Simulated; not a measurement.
Level of theory: DFT PBE, scalar-relativistic, plane waves, PAW. All cells share a 420 eV cutoff and Γ-centred k meshes spaced about 0.3 Å⁻¹ or finer (0.25 for metals, 2π included). No spin polarisation in the final relaxations.

Temperature and zero-point effects are left out. All come from trial cells, and lower structures may exist.

**Question.** Order these relaxed structures of BiMo3 by energy, lowest first, with the energy over the lowest of them.
A.

```
Bi Mo
1.0
     3.13006    0.00000    0.00000
     0.00000    4.13195    0.00000
     0.00000    0.00000    5.80274
Bi Mo
1 3
Direct
  0.00000 0.00000 0.00000
  0.00000 0.00000 0.50000
  0.50000 0.50000 0.69785
  0.50000 0.50000 0.30215
```

B.

```
Bi Mo
1.0
     5.19771    0.00000    0.00000
     0.00000    5.19771    0.00000
     0.00000    0.00000    5.19771
Bi Mo
2 6
Cartesian
  0.0000 0.0000 0.0000
  2.5989 2.5989 2.5989
  1.2994 0.0000 2.5989
  3.8983 0.0000 2.5989
  0.0000 2.5989 1.2994
  0.0000 2.5989 3.8983
  2.5989 3.8983 0.0000
  2.5989 1.2994 0.0000
```

C.

```
Bi Mo
1.0
     6.25415    0.00000    0.00000
    -3.12708    5.41626    0.00000
     0.00000    0.00000    4.53466
Bi Mo
2 6
Direct
  0.33333 0.66667 0.25000
  0.66667 0.33333 0.75000
  0.85981 0.14019 0.25000
  0.71962 0.85981 0.75000
  0.85981 0.71962 0.25000
  0.14019 0.85981 0.75000
  0.28038 0.14019 0.25000
  0.14019 0.28038 0.75000
```

**Answer.** B (0 meV/atom), A (11 meV/atom), C (38 meV/atom). Forms: B A15 type, Pm-3n; A Bi and Mo ordered on fcc sites, Pmmm; C Ni3Sn (D0_19) type, P6_3/mmc. Counting all near atoms (those within 1.25 times the shortest distance at each site; a plus sign parts nearer from farther groups; a slash parts the counts of unlike sites): B has Bi 12, Mo 2+12; A has Bi 12, Mo 1+4/12; C has Bi 12, Mo 6+4. Even the lowest lies +0.51 eV/atom against the elements.

For metals, differences of a few meV/atom aren't resolved. These runs have no spin–orbit coupling, which can matter for Bi. With atoms moved at random, Pm-3n came back. Without a clear test, and held by symmetry: Pmmm and P6_3/mmc. Some candidate types were left out of the draw beforehand, so a known form may be missing.

Cost: 6 of the runs behind this (PBE cell relaxation; inputs of 4 to 8 atoms) took 17 s to 3.1 min of wall time each (median 1.9 min), on one thread of Intel Xeon at 2.7 GHz. Launch command: `dft run input.yaml --threads 1 --pin off --max-ram 2560MiB --backend cpu --events-out ev --progress --plain --runs-dir out`. The hosts were shared, so the times are rough. The program was a development build.
